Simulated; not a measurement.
Level of theory: DFT PBE, scalar-relativistic, plane waves, PAW. All cells share a 420 eV cutoff and Γ-centred k meshes spaced at most about 0.3 Å⁻¹ (about 0.25 or finer for metals, 2π included). Spin is collinear in cells that carry moments; the others ran without spin or lost their moments.

All energies are static (0 K, no zero-point motion).

Two relaxed structures of Ti3Te2Se:

A. (parallel moments up to 0.6 μB)

```yaml
crystal:
  lattice:
    - [3.89475, 0.00000, 0.00000]
    - [-1.94738, 3.37295, 0.00000]
    - [0.00000, 0.00000, 9.82170]
  atoms:
    - { symbol: Ti, position: [0.33333, 0.66667, 0.11563] }
    - { symbol: Ti, position: [0.66667, 0.33333, 0.88437] }
    - { symbol: Ti, position: [0.00000, 0.00000, 0.50000] }
    - { symbol: Te, position: [0.33333, 0.66667, 0.68205] }
    - { symbol: Te, position: [0.66667, 0.33333, 0.31795] }
    - { symbol: Se, position: [0.00000, 0.00000, 0.00000] }
```

B. (no moments)

```yaml
crystal:
  lattice:
    - [4.74488, 0.00000, 0.00000]
    - [-2.37244, 4.10919, 0.00000]
    - [0.00000, 0.00000, 5.84635]
  atoms:
    - { symbol: Ti, position: [0.33333, 0.66667, 0.66107] }
    - { symbol: Ti, position: [0.66667, 0.33333, 0.33893] }
    - { symbol: Ti, position: [0.00000, 0.00000, 0.00000] }
    - { symbol: Te, position: [0.33333, 0.66667, 0.17356] }
    - { symbol: Te, position: [0.66667, 0.33333, 0.82644] }
    - { symbol: Se, position: [0.00000, 0.00000, 0.50000] }
```

Problem. Which would you expect to be lower, and how large is the difference?

Solution. A is lower, by 44 meV/atom. A has Te and Se ordered on rock salt sites, space group P-3m1 (No. 164), 21.5 Å³/atom and no gap on its mesh; B has Te and Se ordered on caesium chloride sites, space group P-3m1 (No. 164), 19.0 Å³/atom and no gap. Counting Se or Te atoms around Ti (for each partner element, those within 1.25 times its shortest distance or 1.15 times the sum of covalent radii, where it is the nearest in units of that sum or under 1.3), A has Ti 6 and B has Ti 8. Their magnetic states differ too, which can make part of the margin. The lower one is the more open, so pressure narrows the difference. Both come from invented guesses. The lowest form computed isn't among them: it has space group P4mm (No. 99), 21.4 Å³/atom and lies 37 meV/atom below the best shown.

Spin–orbit coupling, which can matter for Te, is left out. The magnetic state reached may not be the lowest. Cells relaxed within their symmetry can be saddle points. Some structure types and database cells were kept out of the candidates from the start, so a known form may be missing.
